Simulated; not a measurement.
Slab of bcc Si (111), 3 layers

The slab is cut from the bcc crystal, which needn't be the stable phase, as relaxed on PAW files (14.12 Å³/atom), with 16 Å of vacuum and a dipole correction:

```
Si
1.0
     4.30704    0.00000    0.00000
    -2.15352    3.73001    0.00000
     0.00000    0.00000   17.75830
Si
3
Cartesian
  0.0000 1.2433 8.0000
  0.0000 3.7300 8.8791
  2.1535 2.4867 9.7583
```

Computed with an electronic-structure code; functional LDA, scalar-relativistic. Settings: a Γ-centred 10×10×1 k mesh, Fermi–Dirac smearing of 0.08 eV, no spin polarisation. Methods: LAPW: all electrons, basis error target 1 meV/atom; PAW: frozen-core files, cutoff 420 eV.

The bulk energy comes from a cell in the slab's orientation on a 10×10×14 mesh. The surface energy is (E(slab) − N·E(bulk))/2A at zero smearing, the mean of both faces; thin slabs carry quantum-size effects.

The PAW files were made under PBE. Real surfaces of this kind reconstruct, which a 1×1 cell forbids.

**Question.** As cut, the LAPW slab lies 2.163 eV above 3 atoms of bulk. What surface energy is that?

**Answer.** Over two faces of 16.07 Å² it is 67.3 meV/Å², and times 16.02 J/m² per eV/Å² that gives γ = 1.079 J/m².

| method | γ as cut (J/m²) | γ relaxed (J/m²) | Φ as cut (eV) | Φ relaxed (eV) |
| --- | --- | --- | --- | --- |
| LAPW | 1.079 | 0.860 | ? | ? |

**Question.** Give the missing entry: row "LAPW", column "Φ relaxed (eV)".

**Answer.** 4.66.

**Question.** Give the missing entry: row "LAPW", column "Φ as cut (eV)".

**Answer.** 4.96.

**Question.** How do the spacings between the planes relax?

**Answer.** From the bottom face up: d12 -69.1 % of 0.879 Å, d23 -69.1 % of 0.879 Å.

**Question.** What changes if the vacuum is set to 13 Å?

**Answer.** LAPW then gives: no gap, work function 4.66 eV; PAW: no gap, work function 4.66 eV.

Time and hardware: 8 timed runs behind this (inputs of 3 atoms) needed 2.9 to 32 s of wall time each (median 13 s), on one thread of Intel Xeon Platinum 8259CL (Skylake/Cascade Lake). Launch command: `dft run input.yaml --threads 1 --pin off --max-ram 3584MiB --backend cpu --events-out ev --progress --plain --runs-dir out`. The hosts were shared with other jobs. The program was a development build.
